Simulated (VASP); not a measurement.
# LaBi2ClO4 with LDA: from relaxation to properties, part 4 of 5

Wanted: the relaxed cell of LaBi2ClO4 and its properties. The start is a computed cell from the Materials Project.

VASP 6.6.1, plane waves and PAW; the level of theory is named at each step.

So far, gap on the k-mesh (eV): step 2 (relaxing cell and atoms (LDA)) 1.13; step 3 (second relaxation) 1.13; step 6 (density of states (LDA)) 1.12. The relaxed cell has a = 3.900, c = 8.865 Å (conventional setting).

### Step 7. Independent-particle dielectric function (LDA)

Level of this step: LDA; plane waves and PAW (La, Bi_d, Cl, O) (VASP).

LOPTICS sums transitions from filled to empty bands. NBANDS is raised for it.

INCAR reads:

```
SYSTEM = LaBi2ClO4
PREC = Accurate
ENCUT = 520
EDIFF = 1E-06
NELM = 100
ISMEAR = 0
SIGMA = 0.05
LREAL = .FALSE.
ALGO = Normal
GGA = CA
NBANDS = 100
LASPH = .TRUE.
LORBIT = 11
LWAVE = .FALSE.
LCHARG = .FALSE.
KPAR = 4
LOPTICS = .TRUE.
NEDOS = 1500
CSHIFT = 0.1
```

POSCAR reads:

```
LaBi2ClO4
1.0
    3.8999893942      0.0000000000      0.0000000000
    0.0000000000      3.8999893942      0.0000000000
    0.0000000000      0.0000000000      8.8648905184
La Bi Cl O
1 2 1 4
Direct
    0.0000000000      0.0000000000      0.0000000000
    0.5000000000      0.5000000000      0.2896771755
    0.5000000000      0.5000000000      0.7103228245
    0.0000000000      0.0000000000      0.5000000000
    0.0000000000      0.5000000000      0.1683454961
    0.0000000000      0.5000000000      0.8316545039
    0.5000000000      0.0000000000      0.1683454961
    0.5000000000      0.0000000000      0.8316545039
```

KPOINTS reads:

```
Automatic mesh
0
Gamma
9 9 4
0 0 0
```

The projector-augmented-wave data sets are La, Bi_d, Cl and O (LDA family, release 64).

Command:

```console
> mpirun -np 4 vasp_std
```

What it wrote:

```text
[... set-up lines as in an earlier step ...]
 entering main loop
       N       E                     dE             d eps       ncg     rms          rms(c)
DAV:   1     0.812646799758E+03    0.81265E+03   -0.26968E+04 13076   0.103E+03
DAV:   2     0.984842012432E+02   -0.71416E+03   -0.59752E+03  9184   0.292E+02
DAV:   3    -0.561253939179E+02   -0.15461E+03   -0.14689E+03  9888   0.122E+02
DAV:   4    -0.661734588220E+02   -0.10048E+02   -0.99245E+01 11452   0.321E+01
DAV:   5    -0.665943337307E+02   -0.42087E+00   -0.41919E+00 14320   0.589E+00    0.170E+01
DAV:   6    -0.571900614098E+02    0.94043E+01   -0.84634E+00 14184   0.268E+01    0.719E+00
DAV:   7    -0.565995391082E+02    0.59052E+00   -0.30883E+00 13544   0.767E+00    0.392E+00
DAV:   8    -0.563452307983E+02    0.25431E+00   -0.44359E-01 14176   0.236E+00    0.136E+00
DAV:   9    -0.563281151835E+02    0.17116E-01   -0.74991E-02 12416   0.880E-01    0.433E-01
DAV:  10    -0.563278416541E+02    0.27353E-03   -0.78087E-03 13288   0.372E-01    0.140E-01
DAV:  11    -0.563279352006E+02   -0.93546E-04   -0.91955E-04 13896   0.135E-01    0.536E-02
DAV:  12    -0.563279302939E+02    0.49066E-05   -0.18560E-04 13736   0.554E-02    0.126E-02
DAV:  13    -0.563279290849E+02    0.12090E-05   -0.19397E-05 12944   0.172E-02    0.539E-03
DAV:  14    -0.563279291588E+02   -0.73922E-07   -0.28183E-06 12368   0.536E-03
   1 F= -.56327929E+02 E0= -.56327929E+02  d E =-.600630E-11
 optical routines
 imaginary and real dielectric function
 recalculating local potential from charge density
 direction            1
 direction            2
 direction            3
```

Elapsed: 5.6 min, on 4 MPI ranks of AMD EPYC 7R43, shared host; peak memory 4.1 GiB; 22 min of CPU time.

From OUTCAR (step 7):

```text
   k-points           NKPTS =     45   k-points in BZ     NKDIM =     45   number of bands    NBANDS=    100

   NELECT =      72.0000    total number of electrons

 E-fermi :   5.5863

 k-point     1 :       0.0000    0.0000    0.0000
  band No.  band energies     occupation
    ...
     32       4.2910      2.00000
     33       4.3161      2.00000
     34       4.9607      2.00000
     35       4.9607      2.00000
     36       5.0222      2.00000
     37       6.4997      0.00000
     38       9.4441      0.00000
     39      10.9928      0.00000
     40      10.9928      0.00000
     41      11.0074      0.00000
    ...

  Total        0.0090195      0.0090195      0.0098368      0.0000000     -0.0000000      0.0000000
  in kB        0.1071745      0.1071745      0.1168860      0.0000000     -0.0000000      0.0000000
  external PRESSURE =       0.1104117 kB  Pullay stress =       0.0000000 kB

 POSITION                                       TOTAL-FORCE (eV/Angst)
 -----------------------------------------------------------------------------------
      0.00000      0.00000      0.00000        -0.000000      0.000000      0.000000
      1.94999      1.94999      2.56796        -0.000000     -0.000000      0.001698
      1.94999      1.94999      6.29693         0.000000      0.000000     -0.001698
      0.00000      0.00000      4.43245        -0.000000      0.000000      0.000000
      0.00000      1.94999      1.49236        -0.000000      0.000000      0.001838
      0.00000      1.94999      7.37253        -0.000000      0.000000     -0.001838
      1.94999      0.00000      1.49236        -0.000000      0.000000      0.001838
      1.94999      0.00000      7.37253        -0.000000      0.000000     -0.001838
 -----------------------------------------------------------------------------------
    total drift:                                0.000000      0.000000      0.000000

  FREE ENERGIE OF THE ION-ELECTRON SYSTEM (eV)
  ---------------------------------------------------
  free  energy   TOTEN  =       -56.3279291588 eV

  energy  without entropy=      -56.3279291588  energy(sigma->0) =      -56.32792916

 plasma frequency squared (from intraband transitions) (eV^2)
  --------------------------------------------------------------------------------------
       0.000       0.000      -0.000
       0.000       0.000      -0.000
      -0.000      -0.000       0.000

[... 8 parts as in an earlier step ...]

[... 8 further parts left out ...]
```

These are independent-particle spectra without excitons or local fields, and fine structure depends on the mesh and on CSHIFT.

This step gave:

- SCF cycles: 14
- bands: 100
- Fermi energy: 5.586 eV
- pressure: 0.01104 GPa
- least direct gap on the k-mesh: 1.478 eV

The imaginary dielectric function has structure finer than the step of the table below, so its rows give means over 0.5 eV, whole bins alone (the curve runs from 0 to 25.0 eV). Peaks (eV: height): xx 6.07: 10.7, 10.23: 4.18; zz 5.37: 7.89, 5.88: 8.49, 10.37: 5.33.

Table of imaginary dielectric function by photon energy; means over each step:

```csv
photon energy (eV),xx,zz
0.5,0.0211,0.0232
1.0,0.0520,0.0685
1.5,0.186,0.315
2.0,0.315,1.03
2.5,0.836,1.06
3.0,1.39,1.77
3.5,2.45,1.57
4.0,4.79,1.83
4.5,6.45,3.86
5.0,8.90,6.24
5.5,9.61,7.22
6.0,10.2,7.89
6.5,7.85,6.98
7.0,5.75,5.05
7.5,5.13,4.09
8.0,3.45,3.37
8.5,2.44,3.66
9.0,2.45,3.87
9.5,2.88,4.11
10.0,3.61,5.07
10.5,3.27,4.83
11.0,2.83,4.19
11.5,2.27,3.09
12.0,1.75,2.42
12.5,1.63,2.30
13.0,1.92,1.85
13.5,2.01,1.42
14.0,2.37,1.32
14.5,2.31,1.32
15.0,1.65,1.15
15.5,1.26,1.08
16.0,1.42,1.03
16.5,1.60,1.00
17.0,1.38,0.977
17.5,1.37,1.12
18.0,1.47,1.14
18.5,1.31,1.26
19.0,1.41,1.56
19.5,1.59,1.39
20.0,1.40,1.13
20.5,0.833,1.05
21.0,0.736,0.913
21.5,0.839,1.12
22.0,1.32,1.24
22.5,1.52,0.995
23.0,0.862,1.06
23.5,0.510,1.01
24.0,0.446,0.726
24.5,0.421,0.642
```

The real dielectric function by photon energy:

```csv
photon energy (eV),xx,zz
0.0,6.52,5.93
0.5,6.57,5.98
1.0,6.74,6.18
1.5,7.07,6.51
2.0,7.50,6.64
2.5,7.99,6.61
3.0,8.79,6.65
3.5,9.57,6.98
4.0,10.1,7.46
4.5,8.29,9.07
5.0,7.85,7.83
5.5,4.52,4.97
6.0,2.55,3.22
6.5,-0.891,1.72
7.0,-0.273,0.313
7.5,-1.12,1.06
8.0,-1.07,1.14
8.5,-0.246,1.82
9.0,1.04,1.59
9.5,1.22,2.48
10.0,1.02,1.19
10.5,-0.108,-0.378
11.0,-0.206,-0.250
11.5,-0.114,-1.68
12.0,-0.163,-0.558
12.5,0.715,-0.626
13.0,0.578,-0.763
13.5,0.755,-0.507
14.0,0.557,-0.0430
14.5,-0.262,-0.101
15.0,-0.225,0.0408
15.5,0.184,0.189
16.0,0.465,0.288
16.5,0.209,0.358
17.0,0.183,0.501
17.5,0.442,0.776
18.0,0.296,0.519
18.5,0.288,0.797
19.0,0.374,0.614
19.5,0.269,0.211
20.0,-0.401,0.157
20.5,-0.123,0.201
21.0,0.197,0.369
21.5,0.426,0.587
22.0,0.517,0.182
22.5,-0.162,0.175
23.0,-0.580,0.265
23.5,-0.146,-0.0188
24.0,0.00797,0.0284
24.5,0.156,0.165
```

The mean of ε2 over directions passes 5 % of its top at 1.87 eV, against a least direct gap of 1.48 eV on this mesh, so the first direct transitions are weak, forbidden or few. The indirect gap (1.11 eV in the band run) doesn't show, since phonons are left out.

### Step 8. Bands along the symmetry lines (LDA + SOC)

This step: LDA, spin-orbit coupling; plane waves and PAW (La, Bi_d, Cl, O) (VASP 6.6.1).

The mesh alone shows little of the dispersion and can miss band extrema, so KPOINTS_OPT adds a path through the symmetry points after the self-consistent cycle. Spin-orbit coupling needs spinors and the noncollinear program, where each band holds one electron.

INCAR reads:

```
SYSTEM = LaBi2ClO4
PREC = Accurate
ENCUT = 520
EDIFF = 1E-06
NELM = 100
ISMEAR = 0
SIGMA = 0.05
LREAL = .FALSE.
ALGO = Normal
GGA = CA
LNONCOLLINEAR = .TRUE.
MAGMOM = 0 0 0 0 0 0 0 0 0 0 0 0 0 0 0 0 0 0 0 0 0 0 0 0
NBANDS = 88
GGA_COMPAT = .FALSE.
LASPH = .TRUE.
LSORBIT = .TRUE.
LMAXMIX = 6
LORBIT = 11
LWAVE = .FALSE.
LCHARG = .FALSE.
KPAR = 4
```

POSCAR is that of step 7.

KPOINTS reads:

```
Automatic mesh
0
Gamma
5 5 2
0 0 0
```

KPOINTS_OPT reads:

```
Line mode
12
Line-mode
Reciprocal
  0.00000000   0.00000000   0.00000000 GAMMA
  0.00000000   0.50000000   0.00000000 X

  0.00000000   0.50000000   0.00000000 X
  0.50000000   0.50000000   0.00000000 M

  0.50000000   0.50000000   0.00000000 M
  0.00000000   0.00000000   0.00000000 GAMMA

  0.00000000   0.00000000   0.00000000 GAMMA
  0.00000000   0.00000000   0.50000000 Z

  0.00000000   0.00000000   0.50000000 Z
  0.00000000   0.50000000   0.50000000 R

  0.00000000   0.50000000   0.50000000 R
  0.50000000   0.50000000   0.50000000 A

  0.50000000   0.50000000   0.50000000 A
  0.00000000   0.00000000   0.50000000 Z

  0.00000000   0.50000000   0.00000000 X
  0.00000000   0.50000000   0.50000000 R

  0.50000000   0.50000000   0.00000000 M
  0.50000000   0.50000000   0.50000000 A
```

Command:

```console
> mpirun -np 4 vasp_ncl
```

What it wrote:

```text
[... set-up lines as in an earlier step ...]
 entering main loop
       N       E                     dE             d eps       ncg     rms          rms(c)
DAV:   1     0.104138640648E+04    0.10414E+04   -0.31544E+04  2344   0.235E+03
DAV:   2     0.238984175045E+03   -0.80240E+03   -0.74167E+03  2168   0.652E+02
DAV:   3    -0.117088444257E+02   -0.25069E+03   -0.22080E+03  2400   0.303E+02
DAV:   4    -0.634818819873E+02   -0.51773E+02   -0.48657E+02  3032   0.124E+02
DAV:   5    -0.672884624467E+02   -0.38066E+01   -0.37656E+01  3520   0.382E+01    0.166E+01
DAV:   6    -0.576949503036E+02    0.95935E+01   -0.54499E+01  3816   0.620E+01    0.649E+00
DAV:   7    -0.578604140197E+02   -0.16546E+00   -0.10146E+01  3488   0.229E+01    0.444E+00
DAV:   8    -0.577369305093E+02    0.12348E+00   -0.25366E+00  3560   0.112E+01    0.186E+00
DAV:   9    -0.576400135302E+02    0.96917E-01   -0.54526E-01  3744   0.583E+00    0.692E-01
DAV:  10    -0.576441691314E+02   -0.41556E-02   -0.11513E-01  3448   0.221E+00    0.367E-01
DAV:  11    -0.576443138882E+02   -0.14476E-03   -0.15376E-02  4016   0.884E-01    0.153E-01
DAV:  12    -0.576442174807E+02    0.96408E-04   -0.25356E-03  3672   0.389E-01    0.769E-02
DAV:  13    -0.576442677239E+02   -0.50243E-04   -0.11410E-03  3912   0.220E-01    0.477E-02
DAV:  14    -0.576442397258E+02    0.27998E-04   -0.17012E-04  3200   0.999E-02    0.310E-02
DAV:  15    -0.576442332109E+02    0.65149E-05   -0.17034E-04  3864   0.690E-02    0.846E-03
DAV:  16    -0.576442331533E+02    0.57578E-07   -0.16895E-05  3104   0.302E-02    0.384E-03
DAV:  17    -0.576442332687E+02   -0.11535E-06   -0.35968E-06  2648   0.125E-02
   1 F= -.57644233E+02 E0= -.57644233E+02  d E =-.264246E-21  mag=    -0.0000    -0.0000    -0.0000
 Start KPOINTS_OPT (optional k-point list driver)
k-point batch [1-12\108]
       N       E                     dE             ncg
DAV:   1     0.785081557046E+04   -0.19082E+04     2352
DAV:   2    -0.165448949287E+04   -0.95053E+04     2144
DAV:   3    -0.453978333931E+04   -0.28853E+04     2504
DAV:   4    -0.513518156981E+04   -0.59540E+03     3192
DAV:   5    -0.518358354878E+04   -0.48402E+02     3728
DAV:   6    -0.518714077143E+04   -0.35572E+01     4112
DAV:   7    -0.518736659384E+04   -0.22582E+00     3616
DAV:   8    -0.518739762550E+04   -0.31032E-01     4048
DAV:   9    -0.518740044150E+04   -0.28160E-02     3456
DAV:  10    -0.518740094180E+04   -0.50030E-03     4064
DAV:  11    -0.518740098939E+04   -0.47591E-04     3464
DAV:  12    -0.518740099664E+04   -0.72438E-05     3184
DAV:  13    -0.518740099728E+04   -0.64406E-06     1904
[...]
k-point batch [97-108\108]
       N       E                     dE             ncg
DAV:   1     0.747147919389E+04   -0.23296E+05     2312
DAV:   2    -0.187272183462E+04   -0.93442E+04     2168
DAV:   3    -0.462029765310E+04   -0.27476E+04     2384
DAV:   4    -0.518054076955E+04   -0.56024E+03     3120
DAV:   5    -0.523087178478E+04   -0.50331E+02     3608
DAV:   6    -0.523475891276E+04   -0.38871E+01     4120
DAV:   7    -0.523506646204E+04   -0.30755E+00     3512
DAV:   8    -0.523509814933E+04   -0.31687E-01     4016
DAV:   9    -0.523510196568E+04   -0.38163E-02     3368
DAV:  10    -0.523510248970E+04   -0.52402E-03     3952
DAV:  11    -0.523510255224E+04   -0.62534E-04     3384
DAV:  12    -0.523510256168E+04   -0.94419E-05     3328
DAV:  13    -0.523510256251E+04   -0.82942E-06     1912
```

Elapsed: 18 min, on 4 MPI ranks; peak memory 2.9 GiB.

From OUTCAR (step 8):

```text
   k-points           NKPTS =     12   k-points in BZ     NKDIM =     12   number of bands    NBANDS=     88

   NELECT =      72.0000    total number of electrons

 E-fermi :   5.6451

 k-point     1 :       0.0000    0.0000    0.0000
  band No.  band energies     occupation
    ...
     68       4.8235      1.00000
     69       4.9425      1.00000
     70       4.9425      1.00000
     71       4.9908      1.00000
     72       4.9908      1.00000
     73       6.3730      0.00000
     74       6.3730      0.00000
     75       8.9337      0.00000
     76       8.9337      0.00000
     77      10.6123      0.00000
    ...

  Total        0.1709961      0.1709961      0.2409763      0.0000000      0.0000000      0.0000000
  in kB        2.0318729      2.0318729      2.8634177      0.0000000      0.0000000      0.0000000
  external PRESSURE =       2.3090545 kB  Pullay stress =       0.0000000 kB

 POSITION                                       TOTAL-FORCE (eV/Angst)
 -----------------------------------------------------------------------------------
      0.00000      0.00000      0.00000         0.000000      0.000000      0.000000
      1.94999      1.94999      2.56796         0.000000     -0.000000      0.118633
      1.94999      1.94999      6.29693         0.000000      0.000000     -0.118633
      0.00000      0.00000      4.43245         0.000000      0.000000      0.000000
      0.00000      1.94999      1.49236        -0.000000     -0.000000     -0.053457
      0.00000      1.94999      7.37253         0.000000     -0.000000      0.053457
      1.94999      0.00000      1.49236        -0.000000      0.000000     -0.053457
      1.94999      0.00000      7.37253         0.000000      0.000000      0.053457
 -----------------------------------------------------------------------------------
    total drift:                                0.000000      0.000000      0.000000

  FREE ENERGIE OF THE ION-ELECTRON SYSTEM (eV)
  ---------------------------------------------------
  free  energy   TOTEN  =       -57.6442332687 eV

  energy  without entropy=      -57.6442332687  energy(sigma->0) =      -57.64423327

 Spin-Orbit-Coupling matrix elements
 Ion:    1  E_soc:     -0.5942852
 Ion:    2  E_soc:     -1.0700063
 Ion:    3  E_soc:     -1.0700063
 Ion:    4  E_soc:     -0.0027156
 Ion:    5  E_soc:     -0.0009392
 Ion:    6  E_soc:     -0.0009392
 Ion:    7  E_soc:     -0.0009392
 Ion:    8  E_soc:     -0.0009392

 magnetization (x)
# of ion       s       p       d       f       tot
--------------------------------------------------
    1        0.000   0.000   0.000   0.000   0.000
    2        0.000   0.000   0.000   0.000   0.000
    3       -0.000   0.000   0.000   0.000   0.000
    4       -0.000   0.000   0.000   0.000  -0.000
    5        0.000   0.000   0.000   0.000   0.000
    6        0.000   0.000   0.000   0.000   0.000
    7        0.000   0.000   0.000   0.000   0.000
    8        0.000   0.000   0.000   0.000   0.000
--------------------------------------------------
tot          0.000   0.000   0.000   0.000   0.000

 magnetization (y)
# of ion       s       p       d       f       tot
--------------------------------------------------
    1        0.000   0.000   0.000   0.000   0.000
    2        0.000   0.000   0.000   0.000   0.000
    3        0.000   0.000   0.000   0.000   0.000
    4        0.000   0.000   0.000   0.000   0.000
    5        0.000   0.000   0.000   0.000   0.000
    6        0.000   0.000   0.000   0.000   0.000
    7       -0.000   0.000   0.000   0.000  -0.000
    8       -0.000   0.000   0.000   0.000  -0.000
--------------------------------------------------
tot          0.000   0.000   0.000   0.000   0.000

 magnetization (z)
# of ion       s       p       d       f       tot
--------------------------------------------------
    1        0.000  -0.000   0.000   0.000   0.000
    2        0.000  -0.000   0.000   0.000   0.000
    3       -0.000  -0.000   0.000   0.000  -0.000
    4       -0.000   0.000   0.000   0.000  -0.000
    5        0.000  -0.000   0.000   0.000   0.000
    6        0.000  -0.000   0.000   0.000   0.000
    7       -0.000   0.000   0.000   0.000  -0.000
    8        0.000  -0.000   0.000   0.000   0.000
--------------------------------------------------
tot          0.000  -0.000   0.000   0.000  -0.000

[... 6 parts as in an earlier step ...]

[... 10 further parts left out ...]
```

VASP adds spin-orbit coupling inside the spheres on scalar-relativistic partial waves, which describe the 6p1/2 states imperfectly, so such gaps can be off by a tenth of an eV or more.

Numbers from this step:

```yaml
scf_cycles: 17
bands: 88
irreducible_k_points: 12
free_energy_toten: -57.6442 eV
fermi_energy: 5.645 eV
pressure: 0.2309 GPa
least_gap_on_mesh_and_path: 1.004 eV
least_direct_gap_on_mesh_and_path: 1.382 eV
valence_top_at_k: 0, 0.5, 0.5
```

On-site spin-orbit energy by atom:

```csv
atom,on-site spin-orbit energy (eV)
La1,-0.59
Bi2,-1.07
Bi3,-1.07
Cl4,0.00
O5,0.00
O6,0.00
O7,0.00
O8,0.00
```

Electronic bands along the path, in eV, zero at the valence-band top; v1 is the highest filled band, c1 the lowest empty one:

```csv
point,v4,v3,v2,v1,c1,c2,c3,c4
Γ,-0.43,-0.43,-0.38,-0.38,1.00,1.00,3.57,3.57
0.45 of the way,-0.60,-0.60,-0.15,-0.15,2.38,2.38,3.70,3.70
X,-0.25,-0.25,-0.18,-0.18,3.10,3.10,4.16,4.16
0.55 of the way,-0.62,-0.62,-0.41,-0.41,3.72,3.72,4.08,4.08
M,-0.49,-0.49,-0.29,-0.29,3.30,3.30,4.13,4.13
0.55 of the way,-0.37,-0.37,-0.25,-0.25,2.61,2.61,4.11,4.11
Γ,-0.43,-0.43,-0.38,-0.38,1.00,1.00,3.57,3.57
0.55 of the way,-0.50,-0.50,-0.44,-0.44,1.22,1.22,3.34,3.34
Z,-0.53,-0.53,-0.45,-0.45,1.39,1.39,3.16,3.16
0.55 of the way,-0.61,-0.61,-0.25,-0.25,2.90,2.90,3.65,3.65
R,-0.39,-0.39,0.00,0.00,3.62,3.62,4.12,4.12
0.45 of the way,-0.69,-0.69,-0.43,-0.43,3.70,3.70,4.10,4.10
A,-0.49,-0.49,-0.29,-0.29,3.70,3.70,4.28,4.28
0.45 of the way,-0.63,-0.63,-0.29,-0.29,3.08,3.08,4.07,4.07
Z,-0.53,-0.53,-0.45,-0.45,1.39,1.39,3.16,3.16
jump to X,-0.25,-0.25,-0.18,-0.18,3.10,3.10,4.16,4.16
0.45 of the way,-0.35,-0.35,-0.07,-0.07,3.28,3.28,4.17,4.17
R,-0.39,-0.39,0.00,0.00,3.62,3.62,4.12,4.12
jump to M,-0.49,-0.49,-0.29,-0.29,3.30,3.30,4.13,4.13
0.45 of the way,-0.49,-0.49,-0.29,-0.29,3.47,3.47,4.21,4.21
A,-0.49,-0.49,-0.29,-0.29,3.70,3.70,4.28,4.28
```

Of the projections kept (La, Bi, Cl, O), the largest for each band there; the rest of the weight can lie on other orbitals:

```csv
point,v4,v3,v2,v1,c1,c2,c3,c4
Γ,O 0.88,O 0.88,O 0.80,O 0.80,Bi 0.77,Bi 0.77,Bi 0.75,Bi 0.75
X,O 0.71,O 0.71,O 0.42,O 0.42,Bi 0.52,Bi 0.52,Bi 0.42,Bi 0.42
M,O 0.90,O 0.90,O 0.90,O 0.90,Bi 0.48,Bi 0.48,Bi 0.42,Bi 0.42
Γ,O 0.88,O 0.88,O 0.80,O 0.80,Bi 0.77,Bi 0.77,Bi 0.75,Bi 0.75
Z,O 0.90,O 0.90,O 0.90,O 0.90,Bi 0.78,Bi 0.78,Bi 0.69,Bi 0.69
R,O 0.73,O 0.73,O 0.43,O 0.43,Bi 0.43,Bi 0.43,Bi 0.50,Bi 0.50
```

Force by atom:

```csv
atom,x (eV/Å),y (eV/Å),z (eV/Å),size
La1,0.000,0.000,0.000,0.000
Bi2,0.000,0.000,0.119,0.119
Bi3,0.000,0.000,-0.119,0.119
Cl4,0.000,0.000,0.000,0.000
O5,0.000,0.000,-0.053,0.053
O6,0.000,0.000,0.053,0.053
O7,0.000,0.000,-0.053,0.053
O8,0.000,0.000,0.053,0.053
```

The gap moves by -0.10 eV against LDA, which ran on another mesh.

[end of part 4 of 5]

[Lines on the potential files, build, host, timing and source positions are cut from VASP's logs without a mark.]

[Logs are printed without paths, hosts, clocks, repeated set-up lines and the standing remarks that a program may print on its own settings, such as how far it seeks lower states.]

[Hosts, paths, dates, database ids (printed as entryN), source tags and the programs' standing remarks are cut or masked in the printed files.]

[A measured line is paired with the nearest computed mode of its activity, which favours agreement.]

[In band tables of VASP the shares of atoms and orbitals are scaled to a sum of 1 inside the atoms' spheres.]
